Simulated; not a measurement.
input.yaml

```yaml
crystal:
  lattice:
    - [-1.6281323405, 1.6281323405, 1.6281323405]
    - [1.6281323405, -1.6281323405, 1.6281323405]
    - [1.6281323405, 1.6281323405, -1.6281323405]
  atoms:
    - { symbol: Ti, position: [0.0, 0.0, 0.0] }
hamiltonian:
  xc: r2scan
  pseudopotentials:
    kind: paw_fr
    paw:
      Ti: "pseudopotentials/Ti.paw"
basis:
  ecutwfc: 500
  fft_grid_basis: typed
kpoints:
  mp_grid: { grid: [14, 14, 14], shift: [0, 0, 0] }
magnetization:
  noncollinear: true
  spin_orbit: true
scf:
  occupations: { method: fermi_dirac, width: 0.1 }
output:
  write_density: true
  write_potential: true
  elf: true
  volumetric_format: npy
```

and its output:

```
Engine: dft, x86_64-unknown-linux-gnu
Pseudopotentials: kind: paw_fr
Pseudopotential: Ti, paw_fr, valence charge 12, recommended cutoff 500 eV (meta_gga) 
Functional definition: r2SCAN
  parameter k0 = 0.174
  parameter k1 = 0.065
  parameter a1 = 4.9479
  exchange = r2scan_x(k0 = k0, k1 = k1, a1 = a1)
  correlation = r2scan_c
non-collinear run that drives no moment, with spin-orbit: no starting moment large enough to seed its density (crystal.atoms[].spin), no starting occupations that ask for one, no magnetisation constraint and no magnetic field, so the semilocal B_xc is pinned to zero
Crystal: 1 atoms, lattice volume = 17.264 Å³
Basis set: ecut = 500 eV, 429 PW (Γ), exchange–correlation on 96×96×96 points (64 copies of the dense FFT grid, shifted against one another)
Bands: 20, of which v1, the nominal top of the filled ones, is band 12 counted from 1 (11 counted from 0)
Symmetry: 48 space group operations + 48 with time reversal
Magnetic group: BNS 229.141 (UNI 1643), of the structure as read, at distance tolerance 2.6e-5 Å
k-points: 104 of 2744
Projection manifold: j_resolved (fully-relativistic pseudo-atomic orbitals)
Non-local potential: Ti, projectors of the file, l = 0: 3, l = 1: 4, l = 2: 6, l = 3: 2
PAW form: soft (Blöchl's): semilocal exchange-correlation on the pseudo side does not see the compensation charge
PAW frozen core: Ti, regenerated for the run's functional (the file was generated under x = pbe(κ = 0.804, μ = 0.2195149727645171), c = pbe(β = 0.06672455060314922))
PAW one-centre angular grid: Ti, 590 points (default); XC on 323 of its mesh's 2605 points in the sphere
Initial density: superposition of atomic densities (chi_scale 0.1, normalization cell)
Initial wavefunctions: pseudopotential atomic-orbital guess
Functional: x = r2scan, c = r2scan; τ floored in thin density (d = 2e-4 eV/Å³)
SCF iter   1: F=—  HF=-2503.658816 eV  |F-HF|=—  |Δ(HF+E_count)|=         —  Δρ=6.33e-2  dr2=7.54e-1  dr2_τ=3.25e-3  dr2_m=0.00e0 (ungated)  ethr=3.10e-3  |M|=0.00e0 ∫|m|=0.00e0 μB  |m|>n=0.0e0 m-floor=0.0e0 τ_xc=0.0e0  β_m=0.30  ⟨swp⟩=6.9  Hψ=5980  notcnv=0  defer=18
SCF iter   2: F=—  HF=-2503.506008 eV  |F-HF|=—  |Δ(HF+E_count)|=   1.53e-1  Δρ=1.92e-2  dr2=7.34e-2  dr2_τ=1.24e-3  dr2_m=0.00e0 (ungated)  ethr=3.10e-3  |M|=0.00e0 ∫|m|=0.00e0 μB  |m|>n=0.0e0 m-floor=0.0e0 τ_xc=0.0e0  β_m=0.36  ⟨swp⟩=2.9  Hψ=2288  notcnv=0  defer=128
SCF iter   3: F=—  HF=-2503.492629 eV  |F-HF|=—  |Δ(HF+E_count)|=   1.34e-2  Δρ=6.32e-3  dr2=3.18e-3  dr2_τ=1.52e-4  dr2_m=0.00e0 (ungated)  ethr=6.12e-4  |M|=0.00e0 ∫|m|=0.00e0 μB  |m|>n=0.0e0 m-floor=0.0e0 τ_xc=0.0e0  β_m=0.59  ⟨swp⟩=2.5  Hψ=1697  notcnv=0  defer=128
SCF iter   4: F=—  HF=-2503.495581 eV  |F-HF|=—  |Δ(HF+E_count)|=   2.95e-3  Δρ=1.55e-3  dr2=3.50e-4  dr2_τ=2.25e-6  dr2_m=0.00e0 (ungated)  ethr=2.65e-5  |M|=0.00e0 ∫|m|=0.00e0 μB  |m|>n=0.0e0 m-floor=0.0e0 τ_xc=0.0e0  β_m=0.63  ⟨swp⟩=2.0  Hψ=1848  notcnv=0  defer=128
SCF iter   5: F=—  HF=-2503.495721 eV  |F-HF|=—  |Δ(HF+E_count)|=   1.40e-4  Δρ=2.28e-4  dr2=4.30e-6  dr2_τ=1.41e-7  dr2_m=0.00e0 (ungated)  ethr=2.92e-6  |M|=0.00e0 ∫|m|=0.00e0 μB  |m|>n=0.0e0 m-floor=0.0e0 τ_xc=0.0e0  β_m=0.82  ⟨swp⟩=2.8  Hψ=1666  notcnv=0  defer=128
SCF iter   6: F=—  HF=-2503.495724 eV  |F-HF|=—  |Δ(HF+E_count)|=   2.53e-6  Δρ=7.76e-5  dr2=1.15e-6  dr2_τ=4.73e-9  dr2_m=0.00e0 (ungated)  ethr=3.58e-8  |M|=0.00e0 ∫|m|=0.00e0 μB  |m|>n=0.0e0 m-floor=0.0e0 τ_xc=0.0e0  β_m=0.91  ⟨swp⟩=2.2  Hψ=1364  notcnv=0  defer=128
SCF iter   7: F=-2503.495724 eV  HF=-2503.495724 eV  |F-HF|=2.20e-8  |Δ(HF+E_count)|=   2.41e-7  Δρ=1.59e-5  dr2=4.49e-8  dr2_τ=1.19e-10  dr2_m=0.00e0 (ungated)  ethr=8.33e-10  |M|=0.00e0 ∫|m|=0.00e0 μB  |m|>n=0.0e0 m-floor=0.0e0 τ_xc=0.0e0  ⟨swp⟩=3.8  Hψ=3831  notcnv=0
SCF 1 converged in 7 iterations: F = -2503.495724 eV  dr2 = 4.49e-8
SCF converged after 7 iterations
Magnetization: |M| = 0.0000 μB,  M = (+0.0000, +0.0000, +0.0000) μB
Absolute magnetization: 0.0000 μB (∫|m|)
  site 0: m = (+0.0000, +0.0000, +0.0000) μB, |m| = 0.0000 μB  (R = 1.16 Å)
Free energy (F): -2503.495724 eV
Harris-Foulkes:  -2503.495724 eV  (|F-HF|=2.20e-8)
Internal energy: -2503.422728 eV  (E = F + TS)
E sigma→0 (E₀):  -2503.459226 eV
Entropy (-TS):   -0.072995 eV (-72.995 meV/atom)
Fermi energy:    13.228084 eV
--- Per-component energies (eV) ---
  E_band       = -168.914546
  E_kinetic    = 272.705209
  E_local      = -806.376917  (includes V_loc(G=0)·N_el)
  E_nonlocal   = 7.585425
  E_hartree    = 330.511880
  E_xc         = -92.786692
  E_vxc        = -132.656827  (∫ρ·V_xc dr)
  E_paw        = -1056.099111  (= ΣΔE_a)
  E_vpaw       = -180.348437  (= ΣTr[D̂ρ^β])
  E_aug_tail   = 0.000092  (compensation charges beyond the density's cutoff)
  E_vtau       = 9.146646  (kinetic-family band-sum trace: ∫τ·v_τ [+ j·A + Jᵃ·Aᵃ] dr)
  E_ewald      = -1158.709355
  E_core_change = -0.253260  (= ΣΔE_core)
  E_smearing   = -0.072995  (= −TS)
  E_closure    = 0.000000  (closes the sum)
  Σ components = -2503.495724   (vs F -2503.495724, Δ=0.00e0)
--- Band table (eV; the first three rows and the last of 104) ---
  k-point 0: bands = ["-45.6847", "-45.6847", "-20.9193", "-20.9193", "-20.2547", "-20.2547", "-20.2547", "-20.2547", "6.8489", "6.8489", "14.3629", "14.3629", "14.3629", "14.3629", "14.3910", "14.3910", "16.1664", "16.1664", "16.1664", "16.1664"]
  k-point 1: bands = ["-45.6778", "-45.6778", "-20.9351", "-20.9351", "-20.2817", "-20.2817", "-20.2599", "-20.2599", "7.0324", "7.0324", "14.2853", "14.2853", "14.3448", "14.3448", "14.5041", "14.5041", "16.0683", "16.0683", "16.1712", "16.1712"]
  k-point 2: bands = ["-45.6586", "-45.6586", "-20.9825", "-20.9825", "-20.3534", "-20.3534", "-20.2738", "-20.2738", "7.5618", "7.5618", "14.0552", "14.0552", "14.2085", "14.2085", "14.8829", "14.8829", "15.8896", "15.8896", "16.1915", "16.1915"]
  k-point 103: bands = ["-45.4484", "-45.4484", "-21.3825", "-21.3825", "-20.7420", "-20.7420", "-20.7420", "-20.7420", "10.9440", "10.9440", "10.9440", "10.9440", "17.3615", "17.3615", "17.3615", "17.3615", "17.3994", "17.3994", "21.9553", "21.9553"]
```

Command:

```sh
dft run input.yaml --threads 1 --pin off --max-ram 3584MiB --backend cpu --events-out ev --progress --plain --runs-dir out
```

On 1 thread of Intel(R) Xeon(R) Platinum 8259CL CPU @ 2.50GHz (Skylake/Cascade Lake) (shared host) this took about 23 s of wall time and 23 s of CPU time.
